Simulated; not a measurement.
## V₃MoS₈ (P-6m2) at 2 levels of theory

One geometry, relaxed with PBE; plane waves with PAW potentials, scalar-relativistic. Collinear spin, ending at 2.7 μB a primitive cell. Gaps are the least over mesh and band path; pressure is positive in compression.

```
V Mo S
1.0
     3.18180    0.00000    0.00000
    -1.59090    2.75552    0.00000
     0.00000    0.00000   27.63780
V Mo S
3 1 8
Direct
  0.66667 0.33333 0.25339
  0.66667 0.33333 0.74661
  0.33333 0.66667 0.50000
  0.33333 0.66667 0.00000
  0.33333 0.66667 0.30719
  0.33333 0.66667 0.80046
  0.66667 0.33333 0.05655
  0.66667 0.33333 0.55383
  0.33333 0.66667 0.19954
  0.33333 0.66667 0.69281
  0.66667 0.33333 0.94345
  0.66667 0.33333 0.44617
```

| level | cutoff (eV) | k mesh | gap (eV) | pressure (GPa) | largest moment (μB) |
| --- | --- | --- | --- | --- | --- |
| PBE | 420 | 12×12×2 | 0 | 0.0 | 0.77 |

Task: What comes out on the same cell with r2SCAN?

Result:
| level | cutoff (eV) | k mesh | gap (eV) | pressure (GPa) | largest moment (μB) |
| --- | --- | --- | --- | --- | --- |
| r2SCAN | 500 | 12×12×2 | 0.20 | -0.6 | 0.93 |

The state reached may not be the lowest one. Moments started parallel, and an antiferromagnetic order may lie lower. The cell holds layers, chains or molecules and no dispersion correction was added, so their binding is poorly described.

The cell was found from a structure generator's guess, not taken from experiment.

Run times: 3 of the runs behind this (inputs of 12 atoms) took 3.7 to 12 min of wall time each, on 4 threads of Intel Xeon at 2.5 GHz (Skylake/Cascade Lake). Among them: PBE cell relaxation, 10 min; r2SCAN single point, 12 min. Each time covers all that its run computed. The hosts were shared with other jobs. The program was a development build.
